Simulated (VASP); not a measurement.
**VASP 6.6.1, PBE single-point calculation, GaP (distorted CsCl)**

INCAR

```
ISIF = 2
LREAL = .FALSE.
GGA = PE
PREC = Accurate
NBANDS = 16
ENCUT = 520
NELM = 120
NSW = 0
LELF = .TRUE.
ISMEAR = -1
IBRION = -1
EDIFF = 1E-7
LCHARG = .TRUE.
SIGMA = 0.02
LASPH = .TRUE.
LWAVE = .FALSE.
```

KPOINTS

```
KPOINTS created by Atomic Simulation Environment
0
Gamma
6 6 6
0 0 0
```

POSCAR

```
Ga P
 1.0000000000000000
     3.2826000000000000    0.0001000000000000   -0.0117000000000000
     0.0001000000000000    3.2650000000000001    0.1052000000000000
    -0.0117000000000000    0.1052000000000000    3.1707000000000001
 Ga  P
   1   1
Cartesian
  2.9870961400000002  3.1461310800000004  0.3133796300000000
  1.7341874800000001  1.5124507100000000  1.4792224100000000
```

VASP ran with the recommended PBE PAW datasets (18 valence electrons in the cell).

Command

```
mpirun -np 1 vasp_std
```

OSZICAR

```
N       E                     dE             d eps       ncg     rms          rms(c)
DAV:   1     0.789235876098E+02    0.78924E+02   -0.78192E+03  3616   0.170E+03
DAV:   2    -0.235984313717E+01   -0.81283E+02   -0.77599E+02  4184   0.315E+02
DAV:   3    -0.759216727736E+01   -0.52323E+01   -0.51943E+01  4432   0.609E+01
DAV:   4    -0.766528903923E+01   -0.73122E-01   -0.73098E-01  4480   0.754E+00
DAV:   5    -0.766667232187E+01   -0.13833E-02   -0.13833E-02  4616   0.962E-01    0.382E+00
DAV:   6    -0.753147500452E+01    0.13520E+00   -0.18262E-01  5520   0.871E+00    0.225E+00
DAV:   7    -0.751877321661E+01    0.12702E-01   -0.35967E-02  4728   0.156E+00    0.880E-01
DAV:   8    -0.751739100780E+01    0.13822E-02   -0.60018E-03  4536   0.786E-01    0.108E-01
DAV:   9    -0.751732647670E+01    0.64531E-04   -0.42156E-04  5472   0.280E-01    0.543E-02
DAV:  10    -0.751732763526E+01   -0.11586E-05   -0.32853E-05  4240   0.461E-02    0.204E-02
DAV:  11    -0.751732965338E+01   -0.20181E-05   -0.51026E-06  4672   0.245E-02    0.637E-03
DAV:  12    -0.751732953799E+01    0.11539E-06   -0.30935E-07  4680   0.859E-03    0.206E-03
DAV:  13    -0.751732957158E+01   -0.33589E-07   -0.30186E-08  2584   0.172E-03
   1 F= -.75173296E+01 E0= -.75166635E+01  d E =-.133218E-02
```

From OUTCAR

```
k-points           NKPTS =    112   k-points in BZ     NKDIM =    112   number of bands    NBANDS=     16

   NELECT =      18.0000    total number of electrons

   dimension x,y,z NGX =    24 NGY =   24 NGZ =   24
   dimension x,y,z NGXF=    48 NGYF=   48 NGZF=   48

  energy-cutoff  :      520.00
  volume of cell :       33.95
      direct lattice vectors                 reciprocal lattice vectors
     3.282600000  0.000100000 -0.011700000     0.304640582 -0.000045599  0.001125648
     0.000100000  3.265000000  0.105200000    -0.000045599  0.306606494 -0.010173002
    -0.011700000  0.105200000  3.170700000     0.001125648 -0.010173002  0.315729451

 k-points in reciprocal lattice and weights: KPOINTS created by Atomic Simulation Env
   0.00000000  0.00000000  0.00000000       0.005
   0.16666667  0.00000000 -0.00000000       0.009
   0.33333333  0.00000000 -0.00000000       0.009
   0.50000000 -0.00000000 -0.00000000       0.005
   0.00000000  0.16666667  0.00000000       0.009
   0.16666667  0.16666667  0.00000000       0.009
   0.33333333  0.16666667  0.00000000       0.009
   0.50000000  0.16666667 -0.00000000       0.009
   ...

 E-fermi :   6.9085

 k-point     1 :       0.0000    0.0000    0.0000
  band No.  band energies     occupation
      1      -8.0209      2.00000
      2      -8.0039      2.00000
      3      -7.8972      2.00000
      4      -7.8798      2.00000
      5      -7.8540      2.00000
      6      -6.7925      2.00000
      7       5.5652      2.00000
      8       5.6450      2.00000
      9       6.2766      2.00000
     10       6.8879      1.47371
     11      10.4245      0.00000
     12      10.9399      0.00000
     13      17.1626      0.00000
     14      18.5253      0.00000
     15      18.8949      0.00000
     16      20.3843      0.00000

 k-point     2 :       0.1667    0.0000   -0.0000
  band No.  band energies     occupation
      1      -8.0136      2.00000
      2      -7.9888      2.00000
      3      -7.9058      2.00000
      4      -7.8902      2.00000
      5      -7.8573      2.00000
      6      -6.4643      2.00000
      7       2.9279      2.00000
      8       5.8982      2.00000
      9       6.9795      0.05589
     10       7.7811      0.00000
     11      11.2145      0.00000
     12      12.2600      0.00000
     13      15.5658      0.00000
     14      16.9292      0.00000
     15      17.4248      0.00000
     16      20.1330      0.00000

 k-point     3 :       0.3333    0.0000   -0.0000
  band No.  band energies     occupation
      1      -8.0039      2.00000
      2      -7.9621      2.00000
      3      -7.9268      2.00000
      4      -7.9033      2.00000
      5      -7.8591      2.00000
      6      -5.5737      2.00000
      7       0.1049      2.00000
      8       6.6509      1.99999
      9       7.5702      0.00000
     10       8.9715      0.00000
     11      11.9472      0.00000
     12      12.6930      0.00000
     13      13.1737      0.00000
     14      14.7915      0.00000
     15      17.9342      0.00000
     16      19.0177      0.00000

 k-point     4 :       0.5000   -0.0000   -0.0000
  band No.  band energies     occupation
      1      -8.0001      2.00000
      2      -7.9566      2.00000
      3      -7.9379      2.00000
      4      -7.9014      2.00000
      5      -7.8590      2.00000
      6      -4.8394      2.00000
      7      -1.3019      2.00000
      8       7.1804      0.00000
      9       7.9480      0.00000
     10      10.2944      0.00000
     11      10.9927      0.00000
     12      11.9794      0.00000
     13      12.7840      0.00000
     14      13.8376      0.00000
     15      16.5656      0.00000
     16      21.1815      0.00000

 k-point     5 :       0.0000    0.1667    0.0000
  band No.  band energies     occupation
      1      -8.0151      2.00000
      2      -7.9797      2.00000
      3      -7.9199      2.00000
      4      -7.8752      2.00000
      5      -7.8655      2.00000
      6      -6.4332      2.00000
      7       2.6947      2.00000
      8       6.2719      2.00000
      9       7.0301      0.00456
     10       7.5431      0.00000
     11      10.8571      0.00000
     12      12.9642      0.00000
     13      15.8323      0.00000
     14      16.2259      0.00000
     15      17.0395      0.00000
     16      20.3554      0.00000

 k-point     6 :       0.1667    0.1667    0.0000
  band No.  band energies     occupation
      1      -8.0016      2.00000
      2      -7.9779      2.00000
      3      -7.9260      2.00000
      4      -7.8854      2.00000
      5      -7.8702      2.00000
      6      -6.1004      2.00000
      7       2.6221      2.00000
      8       3.9871      2.00000
      9       7.2454      0.00000
     10       9.0475      0.00000
     11      11.7910      0.00000
     12      13.2630      0.00000
     13      14.1201      0.00000
     14      16.1941      0.00000
     15      17.7817      0.00000
     16      19.0236      0.00000

 k-point     7 :       0.3333    0.1667    0.0000
  band No.  band energies     occupation
      1      -8.0010      2.00000
      2      -7.9794      2.00000
      3      -7.9225      2.00000
      4      -7.8946      2.00000
      5      -7.8713      2.00000
      6      -5.2051      2.00000
      7       0.4347      2.00000
      8       4.1969      2.00000
      9       7.7909      0.00000
     10       9.1303      0.00000
     11      11.0481      0.00000
     12      13.7795      0.00000
     13      14.7735      0.00000
     14      15.0103      0.00000
     15      18.2247      0.00000
     16      19.1047      0.00000

 k-point     8 :       0.5000    0.1667   -0.0000
  band No.  band energies     occupation
      1      -8.0145      2.00000
      2      -7.9756      2.00000
      3      -7.9270      2.00000
      4      -7.8852      2.00000
      5      -7.8692      2.00000
      6      -4.4715      2.00000
      7      -0.9384      2.00000
      8       4.8817      2.00000
      9       7.9119      0.00000
     10       8.3105      0.00000
     11      11.7804      0.00000
     12      13.3458      0.00000
     13      14.1688      0.00000
     14      14.5541      0.00000
     15      18.4577      0.00000
     16      19.2430      0.00000

 k-point     9 :      -0.3333    0.1667    0.0000
  band No.  band energies     occupation
      1      -8.0086      2.00000
      2      -7.9749      2.00000
      3      -7.9211      2.00000
      4      -7.8945      2.00000
      5      -7.8705      2.00000
      6      -5.2025      2.00000
      7       0.4311      2.00000
      8       4.1854      2.00000
      9       7.7863      0.00000
     10       9.1855      0.00000
     11      11.0203      0.00000
     12      13.7966      0.00000
     13      14.6315      0.00000
     14      15.0718      0.00000
     15      18.4223      0.00000
     16      19.2436      0.00000

 k-point    10 :      -0.1667    0.1667    0.0000
  band No.  band energies     occupation
      1      -8.0084      2.00000
      2      -7.9747      2.00000
      3      -7.9246      2.00000
      4      -7.8853      2.00000
      5      -7.8690      2.00000
      6      -6.0983      2.00000
      7       2.6211      2.00000
      8       3.9732      2.00000
      9       7.2367      0.00000
     10       9.1089      0.00000
     11      11.7147      0.00000
     12      13.3654      0.00000
     13      14.0587      0.00000
     14      16.1058      0.00000
     15      17.8839      0.00000
     16      19.2923      0.00000

 k-point    11 :       0.0000    0.3333    0.0000
  band No.  band energies     occupation
      1      -8.0111      2.00000
      2      -7.9778      2.00000
      3      -7.9050      2.00000
      4      -7.8885      2.00000
      5      -7.8710      2.00000
      6      -5.4168      2.00000
      7      -0.2770      2.00000
      8       6.9600      0.14128
      9       7.6342      0.00000
     10       8.8423      0.00000
     11      11.7830      0.00000
     12      12.8711      0.00000
     13      13.6194      0.00000
     14      14.4787      0.00000
     15      17.3996      0.00000
     16      18.4201      0.00000

 k-point    12 :       0.1667    0.3333    0.0000
  band No.  band energies     occupation
      1      -8.0133      2.00000
      2      -7.9877      2.00000
      3      -7.8972      2.00000
      4      -7.8924      2.00000
      5      -7.8765      2.00000
      6      -5.0796      2.00000
      7       0.0396      2.00000
      8       4.5351      2.00000
      9       7.8356      0.00000
     10       8.9117      0.00000
     11      11.2357      0.00000
     12      13.8590      0.00000
     13      13.9980      0.00000
     14      15.7454      0.00000
     15      18.3931      0.00000
     16      19.0437      0.00000

 ...

  Total        0.6005690      2.2225804      0.5325640      0.1458918      0.3769380     -0.9883024
  in kB       28.3457183    104.9015730     25.1360114      6.8858150     17.7907573    -46.6459953
  external PRESSURE =      52.7944343 kB  Pullay stress =       0.0000000 kB

 POSITION                                       TOTAL-FORCE (eV/Angst)
 -----------------------------------------------------------------------------------
      2.98710      3.14613      0.31338         0.713652      0.163600     -0.495006
      1.73419      1.51245      1.47922        -0.713652     -0.163600      0.495006
 -----------------------------------------------------------------------------------
    total drift:                                0.000337     -0.000379      0.000142

  FREE ENERGIE OF THE ION-ELECTRON SYSTEM (eV)
  ---------------------------------------------------
  free  energy   TOTEN  =        -7.5173295716 eV

  energy  without entropy=       -7.5159973938  energy(sigma->0) =       -7.51666348
```

The gap between bands v and c on the k mesh is -3.21 eV (bands overlap: a metal). The least direct gap on the k mesh is 0.40 eV, the pressure is 5.3 GPa and the largest force is 0.88 eV/Å.

Band v is the last that the valence electrons fill when counted band by band, and c is the next.

The run took about 13 s on one core of a shared host (Intel Xeon 6975P-C) and held 0.18 GiB at most.
